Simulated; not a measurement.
input.yaml

```yaml
crystal:
  lattice:
    - [-1.790424805, 1.470819796, 1.312646875]
    - [1.470819796, -1.790424805, 1.312646875]
    - [3.3117047439, 3.3117047439, -1.8980040343]
  atoms:
    - { symbol: Re, position: [0.9582650556, 0.0417349444, 0.0] }
    - { symbol: Re, position: [0.7917349444, 0.2082650556, 0.5] }
hamiltonian:
  xc: lda
  pseudopotentials:
    kind: paw
    paw:
      Re: "pseudopotentials/Re.paw"
basis:
  ecutwfc: 420
  fft_grid_basis: typed
kpoints:
  mp_grid: { grid: [17, 17, 8], shift: [0, 0, 0] }
magnetization:
  spin_polarized: false
scf:
  occupations: { method: fermi_dirac, width: 0.1 }
  lower_state_search: "off"
output:
  stress: true
```

and its output:

```
Warning: the record states the generating functional pbe (its physics header spells it `PBE`), which answers neither for hamiltonian.xc's functional nor for the lda family's — results may be inconsistent (PPs are generated against a specific XC)
Engine: dft, x86_64-unknown-linux-gnu
Pseudopotentials: kind: paw
Pseudopotential: Re, paw, valence charge 15, recommended cutoff 420 eV (normal) 
Functional definition: SPW92
  exchange = slater_x
  correlation = pw_c
Crystal: 2 atoms, lattice volume = 26.376 Å³
Basis set: ecut = 420 eV, 537 PW (Γ)
Bands: 19, of which v1, the nominal top of the filled ones, is band 15 counted from 1 (14 counted from 0)
Symmetry: 4 space group operations
Space group: C2/c (ITA 15), of the structure as read, at distance tolerance 3.0e-5 Å
k-points: 621 of 2312
Non-local potential: Re, projectors of the file, l = 0: 3, l = 1: 2, l = 2: 2, l = 3: 1
PAW form: soft (Blöchl's): semilocal exchange-correlation on the pseudo side does not see the compensation charge
PAW frozen core: Re, regenerated for the run's functional, and the local potential with it (the file was generated under x = pbe(κ = 0.804, μ = 0.2195149727645171), c = pbe(β = 0.06672455060314922))
PAW one-centre angular grid: Re, 590 points (default); XC on 64 Gauss nodes
Initial density: superposition of atomic densities (neutral atoms: chi_scale 0, normalization atom), corrected by the library's trained network
Initial wavefunctions: pseudopotential atomic-orbital guess
Functional: x = slater, c = lda
SCF iter   1: F=—  HF=-21215.058135 eV  |F-HF|=—  |Δ(HF+E_count)|=         —  Δρ=1.08e-2  dr2=1.27e-2  ethr=1.77e-3  ⟨swp⟩=5.3  Hψ=55128  notcnv=0
SCF iter   2: F=—  HF=-21215.057425 eV  |F-HF|=—  |Δ(HF+E_count)|=   7.09e-4  Δρ=6.42e-3  dr2=4.73e-3  ethr=4.22e-5  ⟨swp⟩=1.1  Hψ=16833  notcnv=0
SCF iter   3: F=—  HF=-21215.056669 eV  |F-HF|=—  |Δ(HF+E_count)|=   7.56e-4  Δρ=3.55e-4  dr2=1.28e-5  ethr=1.58e-5  ⟨swp⟩=2.0  Hψ=15637  notcnv=0
SCF iter   4: F=—  HF=-21215.056674 eV  |F-HF|=—  |Δ(HF+E_count)|=   4.65e-6  Δρ=1.28e-4  dr2=3.34e-6  ethr=4.26e-8  ⟨swp⟩=2.0  Hψ=21113  notcnv=0
iter 5 did not close the SCF: its close was put off for the readings that it lacked (scf_convergence_deferred on its scf_iter line)
SCF iter   5: F=-21215.056672 eV  HF=-21215.056672 eV  |F-HF|=1.38e-8  |Δ(HF+E_count)|=   1.54e-6  Δρ=1.63e-5  dr2=2.68e-8  ethr=1.11e-8  ⟨swp⟩=2.0  Hψ=19386  notcnv=0
SCF iter   6: F=-21215.056672 eV  HF=-21215.056672 eV  |F-HF|=1.06e-10  |Δ(HF+E_count)|=   1.09e-8  Δρ=2.40e-6  dr2=5.43e-10  ethr=8.93e-11  ⟨swp⟩=2.0  Hψ=41209  notcnv=0
SCF 1 converged in 6 iterations: F = -21215.056672 eV  dr2 = 5.43e-10
SCF converged after 6 iterations
Free energy (F): -21215.056672 eV
Harris-Foulkes:  -21215.056672 eV  (|F-HF|=1.06e-10)
Internal energy: -21215.008085 eV  (E = F + TS)
E sigma→0 (E₀):  -21215.032379 eV
Entropy (-TS):   -0.048587 eV (-24.294 meV/atom)
Fermi energy:    26.848372 eV
--- Per-component energies (eV) ---
  E_band       = -62.141062
  E_kinetic    = 1099.859621
  E_local      = -1346.613235  (includes V_loc(G=0)·N_el)
  E_nonlocal   = 107.875477
  E_hartree    = 496.025293
  E_xc         = -807.579884
  E_vxc        = -616.728509  (∫ρ·V_xc dr)
  E_paw        = -16804.682299  (= ΣΔE_a)
  E_vpaw       = -298.585247  (= ΣTr[D̂ρ^β])
  E_aug_tail   = -0.000149  (compensation charges beyond the density's cutoff)
  E_ewald      = -3960.531061
  E_core_change = 0.638152  (= ΣΔE_core)
  E_smearing   = -0.048587  (= −TS)
  E_closure    = 0.000000  (closes the sum)
  Σ components = -21215.056672   (vs F -21215.056672, Δ=0.00e0)
--- Stress (GPa, compression-positive) ---
       40.601706      -0.075912       0.035751
       -0.075912      40.601706       0.035751
        0.035751       0.035751      40.305637
  P = ⅓ Tr σ = 40.5030 GPa (405.030 kbar)
```

The run behind this (2 atoms in its input) took 3.2 s of wall time on 2 threads of AMD EPYC 9R45 (Zen 5). The host was shared, and the program was a development build.
